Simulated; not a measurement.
Input

```yaml
crystal:
  lattice:
    - [-3.4279644938, 3.0039466379, 1.4241925567]
    - [3.0039466379, -3.4279644938, 1.4241925567]
    - [2.4904174861, 2.4904174861, -2.2007820364]
  atoms:
    - { symbol: Al, position: [0.9895469831, 0.0104530169, 0.0] }
    - { symbol: Al, position: [0.7604530169, 0.2395469831, 0.5] }
hamiltonian:
  xc: pbe
  pseudopotentials:
    kind: paw
    paw:
      Al: "pseudopotentials/Al.paw"
basis:
  ecutwfc: 420
  fft_grid_basis: typed
kpoints:
  mp_grid: { grid: [18, 18, 12], shift: [0, 0, 0] }
magnetization:
  spin_polarized: false
scf:
  occupations: { method: fermi_dirac, width: 0.1 }
  lower_state_search: "off"
output:
  stress: true
```

Output

```
Engine: dft, x86_64-unknown-linux-gnu
Pseudopotentials: kind: paw
Pseudopotential: Al, paw, valence charge 3, recommended cutoff 420 eV (normal) 
Functional definition: PBE
  parameter kappa = 0.804
  parameter beta = 0.06672455060314922
  exchange = pbe_x(kappa = kappa, mu = beta*pi^2/3)
  correlation = pbe_c(beta = beta)
Crystal: 2 atoms, lattice volume = 39.624 Å³
Basis set: ecut = 420 eV, 765 PW (Γ)
Bands: 7, of which v1, the nominal top of the filled ones, is band 3 counted from 1 (2 counted from 0)
Symmetry: 4 space group operations
Space group: C2/c (ITA 15), of the structure as read, at distance tolerance 3.4e-5 Å
k-points: 1037 of 3888
Non-local potential: Al, projectors of the file, l = 0: 2, l = 1: 2, l = 2: 1
PAW form: soft (Blöchl's): semilocal exchange-correlation on the pseudo side does not see the compensation charge
PAW one-centre angular grid: Al, 110 points (default); XC on 64 Gauss nodes
Initial density: superposition of atomic densities (neutral atoms: chi_scale 0, normalization atom), corrected by the library's trained network
Initial wavefunctions: pseudopotential atomic-orbital guess
Functional: x = pbe(κ = 0.804, μ = 0.2195149727645171), c = pbe(β = 0.06672455060314922)
SCF iter   1: F=—  HF=-1074.757959 eV  |F-HF|=—  |Δ(HF+E_count)|=         —  Δρ=9.54e-4  dr2=4.46e-4  ethr=1.77e-3  ⟨swp⟩=5.1  Hψ=58401  notcnv=0
SCF iter   2: F=—  HF=-1074.758045 eV  |F-HF|=—  |Δ(HF+E_count)|=   8.63e-5  Δρ=5.84e-4  dr2=1.62e-4  ethr=7.44e-6  ⟨swp⟩=1.5  Hψ=16317  notcnv=0
SCF iter   3: F=—  HF=-1074.758050 eV  |F-HF|=—  |Δ(HF+E_count)|=   4.60e-6  Δρ=4.38e-5  dr2=2.63e-6  ethr=2.70e-6  ⟨swp⟩=1.4  Hψ=8240  notcnv=0
SCF iter   4: F=—  HF=-1074.758049 eV  |F-HF|=—  |Δ(HF+E_count)|=   5.01e-7  Δρ=2.11e-5  dr2=4.89e-7  ethr=4.38e-8  ⟨swp⟩=2.1  Hψ=9440  notcnv=0
iter 5 did not close the SCF: its close was put off for the readings that it lacked (scf_convergence_deferred on its scf_iter line)
SCF iter   5: F=-1074.758049 eV  HF=-1074.758049 eV  |F-HF|=3.80e-8  |Δ(HF+E_count)|=   1.01e-7  Δρ=7.59e-6  dr2=6.22e-8  ethr=8.16e-9  ⟨swp⟩=1.3  Hψ=7988  notcnv=0
SCF iter   6: F=-1074.758049 eV  HF=-1074.758049 eV  |F-HF|=3.10e-9  |Δ(HF+E_count)|=   8.60e-9  Δρ=2.09e-6  dr2=4.85e-9  ethr=1.04e-9  ⟨swp⟩=2.3  Hψ=21875  notcnv=0
SCF 1 converged in 6 iterations: F = -1074.758049 eV  dr2 = 4.85e-9
SCF converged after 6 iterations
Free energy (F): -1074.758049 eV
Harris-Foulkes:  -1074.758049 eV  (|F-HF|=3.10e-9)
Internal energy: -1074.729137 eV  (E = F + TS)
E sigma→0 (E₀):  -1074.743593 eV
Entropy (-TS):   -0.028912 eV (-14.456 meV/atom)
Fermi energy:    6.070280 eV
--- Per-component energies (eV) ---
  E_band       = 12.681305
  E_kinetic    = 41.306092
  E_local      = 11.329070  (includes V_loc(G=0)·N_el)
  E_nonlocal   = 20.655279
  E_hartree    = 0.856446
  E_xc         = -77.448320
  E_vxc        = -55.248956  (∫ρ·V_xc dr)
  E_paw        = -934.372200  (= ΣΔE_a)
  E_vpaw       = -7.073015  (= ΣTr[D̂ρ^β])
  E_aug_tail   = -0.000004  (compensation charges beyond the density's cutoff)
  E_ewald      = -137.055500
  E_smearing   = -0.028912  (= −TS)
  E_closure    = 0.000000  (closes the sum)
  Σ components = -1074.758049   (vs F -1074.758049, Δ=0.00e0)
--- Stress (GPa, compression-positive) ---
       -6.359938       0.302552       0.012385
        0.302552      -6.359938       0.012385
        0.012385       0.012385      -6.135150
  P = ⅓ Tr σ = -6.2850 GPa (-62.850 kbar)
```

Launched by

```sh
dft run input.yaml --threads 1 --pin off --max-ram 3584MiB --backend cpu --events-out ev --progress --plain --runs-dir out
```

On 1 thread of Intel(R) Xeon(R) Platinum 8259CL CPU @ 2.50GHz (Skylake/Cascade Lake) (shared host) this took about 26 s of wall time and 24 s of CPU time.
